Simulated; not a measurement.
A trial structure of LaNb2O2 was built thus: random cell by space group and Wyckoff sites (Pmmm, No. 47). Its size is a rough estimate.

```
CELL_PARAMETERS angstrom
3.87596 0.00000 0.00000
0.00000 4.07890 0.00000
0.00000 0.00000 4.97592
ATOMIC_POSITIONS crystal
La 0.00000 0.50000 0.00000
Nb 0.50000 0.50000 0.77479
Nb 0.50000 0.50000 0.22521
O 0.50000 0.50000 0.50000
O 0.00000 0.00000 0.50000
```

All numbers below come from DFT PBE, scalar-relativistic, plane waves, PAW. Cutoff 420 eV, Gaussian smearing, Γ-centred meshes. Cell and atoms relax first on a coarse mesh and then on a finer one. In between, the cell is made exact in the group found at 0.06 Å. In metals the finer mesh still leaves noise of several meV/atom or more. The steps can't lower the symmetry of their start. No spin polarisation.

A guess keeps its type if space group and coordination stay and the shape of the cell changes little (axis ratios within about 15 %, angles within 6°); the volume may change.

**Question.** Does this structure survive the relaxation?

**Answer.** It doesn't keep its type. The symmetry stays Pmmm (No. 47). The volume per atom grows by 51.9 %, from 15.7 to 23.9 Å³. The shortest distance goes from 1.37 Å (Nb–O) to 1.83 Å (Nb–O). Counting neighbours within 15 % of an atom's shortest distance, the start has La 4, Nb 1, O 2/16 and the end La 10, Nb 1, O 2/6. In detail, at the end around La lie 2 La at 3.14 Å, 4 O at 3.29 Å and 4 Nb at 3.46 Å; around Nb lie 1 O at 1.83 Å, 1 Nb at 2.13 Å, 2 Nb at 3.14 Å and 2 La at 3.46 Å; O on its first site is surrounded by 2 Nb at 1.83 Å, 2 O at 3.14 Å, 4 Nb at 3.63 Å and 4 O at 3.64 Å; 1 more site not described.

```xyz
5
Lattice="3.1360 0.0000 0.0000 0.0000 5.7916 0.0000 0.0000 0.0000 6.5773" Properties=species:S:1:pos:R:3 pbc="T T T"
La    1.5680    0.0000    0.0000
Nb    1.5680    4.7248    3.2886
Nb    1.5680    1.0667    3.2886
O     1.5680    2.8958    3.2886
O     0.0000    2.8958    0.0000
```

The last run used a 12×8×6 mesh (in the run's order of axes) for its 5-atom cell and Gaussian smearing of 0.10 eV. An odd number of electrons in the primitive cell allows no gap without spin; a larger cell or a magnetic state could open one. The cell is a metal run without spin; a magnetic state may lie lower. Symmetry constrained the relaxation, so the result can be a saddle point. Another cell of LaNb2O2 relaxed alike, in P-3m1, lies 1.94 eV/atom lower, so this cell isn't the stable form at this level.

In counts of neighbours, a slash parts the counts of unlike sites.

Wall times with 5 atoms in the input, where recorded: PBE single point (2 runs), 10 to 24 s each; PBE cell relaxation (4 runs), 75 s to 7.9 min each. They ran on one thread of Intel Xeon at 2.5 GHz (Skylake/Cascade Lake). Launch command: `dft run input.yaml --threads 1 --pin off --max-ram 2560MiB --backend cpu --events-out ev --progress --plain --runs-dir out`. Each time covers all that its run computed. The hosts were shared, and the program was a development build.
